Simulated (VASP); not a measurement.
## Results of a VASP single-point calculation on InSb (strained zincblende)

POSCAR

```
In Sb
 1.0000000000000000
    -0.0874536802000000    3.1920593279000000    3.1920593279000000
     3.1920593279000000   -0.0874536802000000    3.1920593279000000
     3.1920593279000000    3.1920593279000000   -0.0874536802000000
 In  Sb
   1   1
Cartesian
 -0.0161570735477885 -0.0161570735477885 -0.0161570735477885
  1.5903233174477889  1.5903233174477889  1.5903233174477887
```

- gap between bands v and c: 0.15 eV
- least direct gap: 0.21 eV

Band v is the last that the valence electrons fill when counted band by band, and c is the next. Levels in eV from the top of v:

```tsv
point	v−1	v	c	c+1
Γ	-0.25	-0.05	0.15	2.96
X	-2.66	-2.39	1.19	1.60
K	-3.46	-2.03	1.89	3.58
L	-1.24	-1.06	0.80	3.98
W	-3.16	-2.98	3.56	4.09
```

Task: Which of these levels of theory gave these results?
A. PBEsol
B. PBE
C. HSE06
D. LDA
E. PBE0
F. PBE with spin–orbit coupling
G. r²SCAN

Result: G.

The INCAR was:

```
IBRION = -1
PREC = Accurate
LREAL = .FALSE.
ENCUT = 520
NSW = 0
SIGMA = 0.02
ALGO = Normal
LASPH = .TRUE.
EDIFF = 1E-7
LCHARG = .FALSE.
LWAVE = .FALSE.
ISMEAR = -1
ISIF = 2
NBANDS = 16
METAGGA = R2SCAN
NELM = 120
```

Time and hardware: the r2SCAN single point behind this (2 atoms in its input) needed 2.3 min of wall time on one MPI rank of Intel Xeon Platinum 8488C. Command: `mpirun -np 1 vasp_std`. The host was shared with other jobs, which can slow a run.
